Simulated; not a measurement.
**GdSe: single point, PBE, ferromagnetic start (computed with an electronic-structure code, plane waves, PAW)**

```cif
data_structure
_symmetry_space_group_name_H-M 'P 1'
_symmetry_Int_Tables_number 1
_cell_length_a 4.0807
_cell_length_b 4.0807
_cell_length_c 4.0807
_cell_angle_alpha 60.000
_cell_angle_beta 60.000
_cell_angle_gamma 60.000
_cell_volume 48.05
loop_
_atom_site_label
_atom_site_type_symbol
_atom_site_fract_x
_atom_site_fract_y
_atom_site_fract_z
_atom_site_occupancy
Gd1 Gd 0.50000 0.50000 0.50000 1
Se1 Se 0.00000 0.00000 0.00000 1
```

Launched as:

```bash
dft run input.yaml --threads 4 --pin off --max-ram 6144MiB --backend cpu --events-out ev --progress --plain --runs-dir out
```

The input:

```yaml
crystal:
  lattice:
    - [0.0, 2.8855003553, 2.8855003553]
    - [2.8855003553, 0.0, 2.8855003553]
    - [2.8855003553, 2.8855003553, 0.0]
  atoms:
    - { symbol: Gd, position: [0.5, 0.5, 0.5], spin: 7.0 }
    - { symbol: Se, position: [0.0, 0.0, 0.0] }
basis:
  ecutwfc: 420
  ecutrho_ratio: 4
kpoints:
  mp_grid: { grid: [8, 8, 8] }
hamiltonian:
  xc: pbe
scf:
  occupations: { method: gaussian, width: 0.05 }
output:
  forces: true
  stress: true
  eigenvalues: true
  populations: true
magnetization:
  spin_polarized: true
```

Output (shortened):

```
Gd: projections on atomic orbitals take those of the free atom [Kr 4d10] 4f7 5s2 5p6 5d1 6s2, of charge +0.00 (hamiltonian.pseudopotentials.projection_atoms); the dataset's partial waves leave at most 2.5e-4 of an orbital's norm unspanned inside its sphere
Engine: dft, x86_64-unknown-linux-gnu
Crystal: 2 atoms, lattice volume = 48.050 Å³
Basis set: ecut = 420 eV, 941 PW (Γ), exchange–correlation on 60×60×60 points (8 copies of the dense FFT grid, shifted against one another)
Symmetry: 48 space group operations
Space group: Fm-3m (ITA 225), of the structure as read, at distance tolerance 3.6e-5 Å
Magnetic group: BNS 225.116 (UNI 1618), of the structure as read, at distance tolerance 3.6e-5 Å
k-points: 29 of 512
Starting moments: Σ|m| = 7 μB on 1 of 2 sites
Initial wavefunctions: pseudopotential atomic-orbital guess
[…]
SCF iter  11: F=-14805.003713 eV  HF=-14805.003713 eV  |F-HF|=3.42e-9  |Δ(HF+E_count)|=   2.76e-8  Δρ=1.95e-6 (↑1.95e-6 ↓1.25e-6)  dr2=1.45e-9  dr2_m=8.34e-10  M=6.749 μB ∫|m|=6.864 μB  ethr=5.23e-11  ⟨swp⟩=7.4  Hψ=6389  notcnv=0
SCF 1 converged in 11 iterations: F = -14805.003713 eV  dr2 = 1.45e-9
  greatest PAW one-centre occupation: 1.000 electrons in one spin orbital (limit 2), on the Se atom at site 1 (counted from 0), in its partial waves of l = 2
SCF converged after 11 iterations
Magnetization: 6.7492 μB (20.3746 up, 13.6254 down)
Absolute magnetization: 6.8626 μB (∫|ρ↑−ρ↓|, with the PAW one-centre terms)
Spin contamination: 0.1003 ħ² per cell (⟨S²⟩ above its minimum at these occupations)
Per-site moments (μB) at R_I (Å): [(6.752382542263674, 1.19026889656125), (-0.03502027198435925, 1.19026889656125)]
Free energy (F): -14805.003713 eV
Harris-Foulkes:  -14805.003713 eV  (|F-HF|=3.42e-9)
Internal energy: -14805.001647 eV  (E = F + TS)
E sigma→0 (E₀):  -14805.002680 eV
Entropy (-TS):   -0.002066 eV (-1.033 meV/atom)
Fermi energy:    14.294395 eV
--- Forces (eV/Å), atoms counted from 1 ---
  atom   1  Gd     0.00000000    -0.00000000     0.00000000
  atom   2  Se    -0.00000000     0.00000000    -0.00000000
--- Stress (GPa, compression-positive) ---
        3.232881       0.000000       0.000000
        0.000000       3.232881      -0.000000
        0.000000       0.000000       3.232881
  P = ⅓ Tr σ = 3.2329 GPa (32.329 kbar)
--- Löwdin populations: 2 sites ---
  site symbol       q [e]    m [muB]
     0     Gd     17.7694     6.7996
     1     Se     16.1653    -0.0336
  spilling = 0.001920 (of n_electrons = 34.000000)
```

In short: gap on the mesh zero (metallic on this mesh); pressure 3.2 GPa; largest spin moment of an atom 6.75 μB, counted in the atom's sphere (Löwdin populations divide the density otherwise).

Time: 2 s on 4 threads of Intel(R) Xeon(R) Platinum 8259CL CPU @ 2.50GHz (Skylake/Cascade Lake), with other jobs on the host, peak memory 0.5 GiB.

Caveats: only parallel moments were run, and the real order may differ; spin–orbit coupling is left out.
